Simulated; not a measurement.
Molecular dynamics on a 2×2×1 supercell (12 atoms) of PdTe₂ (CdI2 type), relaxed with r2SCAN+rVV10. Forces come from PBE in a plane-wave code: a Langevin thermostat at fixed volume, 800 K, steps of 2 fs. Spin polarisation is off, nuclei are classical, and the run is far too short for thermal averages. The structure comes from a prototype and may be hypothetical.

```yaml
crystal:
  lattice:
    - [8.1072726351, 0.0, 0.0]
    - [-4.0536363175, 7.0211040574, 0.0]
    - [0.0, 0.0, 5.1831113228]
  atoms:
    - { symbol: Pd, position: [0.0, 0.0, 0.0] }
    - { symbol: Te, position: [0.1666666667, 0.3333333333, 0.2631560398] }
    - { symbol: Te, position: [0.3333333333, 0.1666666667, 0.7368439602] }
    - { symbol: Pd, position: [0.0, 0.5, 0.0] }
    - { symbol: Te, position: [0.1666666667, 0.8333333333, 0.2631560398] }
    - { symbol: Te, position: [0.3333333333, 0.6666666667, 0.7368439602] }
    - { symbol: Pd, position: [0.5, 0.0, 0.0] }
    - { symbol: Te, position: [0.6666666667, 0.3333333333, 0.2631560398] }
    - { symbol: Te, position: [0.8333333333, 0.1666666667, 0.7368439602] }
    - { symbol: Pd, position: [0.5, 0.5, 0.0] }
    - { symbol: Te, position: [0.6666666667, 0.8333333333, 0.2631560398] }
    - { symbol: Te, position: [0.8333333333, 0.6666666667, 0.7368439602] }
kpoints:
  mp_grid: { grid: [3, 3, 4] }
hamiltonian:
  xc: pbe
scf:
  occupations: { method: fermi_dirac, width: 0.069 }
md:
  ensemble: nvt_langevin
  temperature: 800
  timestep: 2.0
  n_steps: 20
  initial_velocities: maxwell_boltzmann
  seed: 3863
```

Command: `dft run input.yaml --threads 4 --pin off --max-ram 3686MiB --backend cpu --events-out ev --progress --plain --runs-dir out`. It ended after 7.6 min on 4 threads of Arm Neoverse N1 (shared host), load about 0.8 per core; peak host memory 1.6 GiB.

| step | t (fs) | T (K) | free energy F from step 0 (meV/atom) | kinetic energy (meV/atom) | largest force (eV/Å) |
| --- | --- | --- | --- | --- | --- |
| 0 | 0 | 733 | 0.0 | 94.8 | 0.12 |
| 1 | 2 | 812 | 0.3 | 104.9 | 0.17 |
| 2 | 4 | 766 | 1.1 | 99.0 | 0.25 |
| 3 | 6 | 755 | 2.3 | 97.6 | 0.37 |
| 4 | 8 | 759 | 3.8 | 98.1 | 0.51 |
| 5 | 10 | 691 | 5.6 | 89.3 | 0.65 |
| 6 | 12 | 698 | 7.7 | 90.2 | 0.77 |
| 7 | 14 | 716 | 10.1 | 92.5 | 0.90 |
| 8 | 16 | 654 | 12.8 | 84.5 | 1.02 |
| 9 | 18 | 566 | 15.6 | 73.2 | 1.15 |
| 10 | 20 | 663 | 18.7 | 85.7 | 1.27 |
| 11 | 22 | 657 | 22.0 | 84.9 | 1.38 |
| 12 | 24 | 690 | 25.6 | 89.2 | 1.50 |
| 13 | 26 | 714 | 29.6 | 92.3 | 1.62 |
| 14 | 28 | 685 | 33.7 | 88.5 | 1.74 |
| 15 | 30 | 653 | 37.7 | 84.5 | 1.83 |
| 16 | 32 | 654 | 41.6 | 84.5 | 1.91 |

The temperature starts at 733 K, is lowest at step 9 (566 K, 18 fs) and ends at 654 K. By the last step the atoms have moved 0.11 Å in the root mean square, the drift of the whole cell taken out, 0.17 Å at most. The job's limit cut the run after 16 of 20 steps.

Positions (Å) and forces (eV/Å) at step 16:
```
Pd  -0.097  -0.099   0.063     1.355   1.308  -0.296
Te  -0.018   2.374   1.267     0.073  -0.276   0.498
Te   2.102   1.122   3.728    -0.659   0.030   0.146
Pd  -2.089   3.636   0.094     0.049  -1.059  -0.638
Te  -1.949   5.870   1.440    -0.569   0.459   0.324
Te  -0.002   4.522   3.888     0.005   0.547  -0.431
Pd   4.001  -0.041  -0.013     0.475  -0.252   0.092
Te   4.037   2.319   1.318     0.102   0.034   0.506
Te   6.031   1.067   3.894     0.066   0.527  -0.426
Pd   2.075   3.500   0.009    -0.116  -0.035  -0.206
Te   2.043   5.886   1.374    -0.781  -0.447   0.637
Te   4.041   4.777   3.803     0.000  -0.835  -0.206
```
